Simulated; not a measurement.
Theory: DFT PBE, scalar-relativistic, plane waves, PAW. Cutoff 420 eV, Γ-centred meshes of about 0.25 Å⁻¹ or finer for metals and 0.3 Å⁻¹ for insulators (2π included), Gaussian smearing. No spin polarisation.

Relaxed structures of TaIn4, with energies over the first row. Coordination counts all near atoms (those within 1.25 times the shortest distance at each site; a plus sign parts nearer from farther groups; a slash parts the counts of unlike sites).

```json
{"#": "1", "form": "P4/nmm", "sites": "Ta 2c; In 2c, 2c, 2c, 2c", "V (Å³/atom)": "25.1", "coordination": "Ta 9, In 12/13/9+4", "ΔE (meV/atom)": "0"}
{"#": "2", "form": "Im-3m", "sites": "Ta 2a; In 8c", "V (Å³/atom)": "28.3", "coordination": "Ta 8, In 2+6", "ΔE (meV/atom)": "57"}
{"#": "3", "form": "P4/mcc", "sites": "Ta 2a; In 8m", "V (Å³/atom)": "25.1", "coordination": "Ta 10, In 6+3", "ΔE (meV/atom)": "158"}
```

A further structure, relaxed alike:

```
Ta In
1.0
     7.76493    0.00000    0.00000
     0.00000    7.76493    0.00000
     0.00000    0.00000    3.10281
Ta In
1 4
Direct
  0.00000 0.00000 0.50000
  0.68365 0.00000 0.00000
  0.31635 0.00000 0.00000
  0.00000 0.68365 0.00000
  0.00000 0.31635 0.00000
```

**Question.** Where does it fall in the ranking, and at what energy?

**Answer.** It is the highest, 176 meV/atom above row 1, with space group P4/mmm (No. 123) and 37.4 Å³/atom. Counting all near atoms, this cell has Ta 10, In 5+2 and row 1 has Ta 9, In 12/13/9+4. Around Ta lie 8 In at 2.91 Å and 2 Ta at 3.10 Å; In has 1 In at 2.85 Å, 2 Ta at 2.91 Å, 2 In at 3.10 Å and 2 In at 3.47 Å.

Even the lowest cell shown lies +0.10 eV/atom against the elements' standard structures at this level. The k mesh leaves some 4 meV/atom of noise in the energy of each metallic cell. These runs have no spin–orbit coupling, which can matter for Ta. With atoms moved at random, row 1 ended within 5 meV/atom of its own energy, in a cell of lower symmetry. Other cells relaxed within their symmetry can be saddle points. Some candidate types were left out of the draw beforehand, so a known form may be missing.

Wall-clock times, where recorded: PBE cell relaxation (4 runs, 5 to 10 atoms), 17 s to 11 min each on one thread; PBE phonon run, 12 min on 3 threads. They ran on Arm Neoverse V2. Launch command of the longest: `dft run input.yaml --threads 3 --pin off --max-ram 7680MiB --backend cpu --events-out ev --progress --plain --runs-dir out`. This isn't a like-for-like benchmark. The hosts were shared with other jobs. The program was a development build.
